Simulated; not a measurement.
## Calculated with an electronic-structure code: GdAl3Pd2, relaxation

Run with:

```bash
dft run input.yaml --threads 2 --pin off --max-ram 4096MiB --backend cpu --events-out ev --progress --plain --runs-dir out
```

Input:

```yaml
crystal:
  lattice:
    - [5.463017, -0.059905, 0.10265]
    - [-2.783387, 4.80701, -0.032224]
    - [0.079839, 0.017155, 4.150117]
  atoms:
    - { symbol: Gd, position: [0.06243, 0.934943, 0.944089] }
    - { symbol: Pd, position: [0.327727, 0.661009, 0.953372] }
    - { symbol: Pd, position: [0.628497, 0.336047, 0.987522] }
    - { symbol: Al, position: [0.498364, 0.970562, 0.531115] }
    - { symbol: Al, position: [0.468664, 0.435392, 0.486572] }
    - { symbol: Al, position: [0.928589, 0.458033, 0.565075] }
kpoints:
  mp_grid: { grid: [4, 4, 4], shift: [0.5, 0.5, 0.0] }
magnetization:
  spin_polarized: true
scf:
  occupations: { method: gaussian, width: 0.0189 }
  lower_state_search: "off"
hamiltonian:
  pseudopotentials: { kind: paw }
  xc: pbe
basis:
  ecutwfc: 420
  fft_grid_basis: typed
relax:
  max_steps: 80
  f_tol: 0.03
output:
  forces: true
  stress: true
  eigenvalues: true
  populations: true
  elf: true
  write_potential: true
  volumetric_format: npy
  dos:
    e_range: [-12, 8]
    de: 0.05
    projected: { site_lists: { Al: [Al], Gd: [Gd], Pd: [Pd] } }
  write_density: true
  bader: false
checkpoint:
  read: saved_state
```

Origin of the cell: a strained cell with displaced atoms, so it need not be a known compound.

The saved state is a converged single point of the same cell, with its larger moments on Gd1 up.

Steps:

```json
{"step": "1", "ΔF (meV/atom)": "0.0", "max force component (eV/Å)": "4.609", "SCF iterations": "8", "step was": "accepted"}
{"step": "2", "ΔF (meV/atom)": "-282.2", "max force component (eV/Å)": "2.491", "SCF iterations": "8", "step was": "accepted"}
{"step": "3", "ΔF (meV/atom)": "-460.4", "max force component (eV/Å)": "1.070", "SCF iterations": "9", "step was": "accepted"}
{"step": "4", "ΔF (meV/atom)": "-499.4", "max force component (eV/Å)": "0.034", "SCF iterations": "8", "step was": "accepted"}
{"step": "5", "ΔF (meV/atom)": "-499.4", "max force component (eV/Å)": "0.035", "SCF iterations": "5", "step was": "accepted"}
{"step": "6", "ΔF (meV/atom)": "-499.5", "max force component (eV/Å)": "0.003", "SCF iterations": "8", "step was": "accepted"}
```

The starting structure.

Space group P1 (No. 1); the run's cell has a = 5.464 Å, b = 5.555 Å, c = 4.151 Å, α = 90.68°, β = 87.82°, γ = 120.70°. Shortest distances: Al–Pd 2.21 Å, Al–Al 2.49 Å, Gd–Pd 2.58 Å, Al–Gd 2.81 Å, Pd–Pd 3.01 Å.

The relaxed structure.

Space group P-1 (No. 2); the run's cell has a = 5.464 Å, b = 5.555 Å, c = 4.151 Å, α = 90.68°, β = 87.82°, γ = 120.70°. Shortest distances: Al–Pd 2.55 Å, Al–Al 2.73 Å, Pd–Pd 3.13 Å, Gd–Pd 3.13 Å, Al–Gd 3.37 Å.

```yaml
crystal:
  lattice:
    - [5.46302, -0.05990, 0.10265]
    - [-2.78339, 4.80701, -0.03222]
    - [0.07984, 0.01716, 4.15012]
  atoms:
    - { symbol: Gd, position: [0.98574, 0.96603, 0.99463] }
    - { symbol: Pd, position: [0.31869, 0.63316, 0.99414] }
    - { symbol: Pd, position: [0.65281, 0.29887, 0.99510] }
    - { symbol: Al, position: [0.48568, 0.96598, 0.49462] }
    - { symbol: Al, position: [0.48563, 0.46593, 0.49465] }
    - { symbol: Al, position: [0.98572, 0.46602, 0.49461] }
```

| Item | Value |
| --- | --- |
| Free energy lowered by | 499.5 meV/atom |
| Final pressure | 0.17 GPa |
| Relaxation steps listed | 6 |
| Formation energy (elements under the same functional, gases as molecules, uncorrected) | -0.828 eV/atom |
| Site moments at the end (small spheres, which read low) | Gd1 +7.0 μB |
| Total moment | 7.00 μB |

Caveats: f shells without a U or exact exchange are poorly placed; no spin-orbit coupling, though heavy elements are present; the SCF threshold is looser than advised for a stress; the k mesh is coarse if the cell is a metal; the magnetic state was chosen at the start cell and may not be the lowest after relaxing.

It ran for 2.3 min on 2 threads of Arm Neoverse V1 (shared host), peak memory 0.52 GiB, from a saved density.
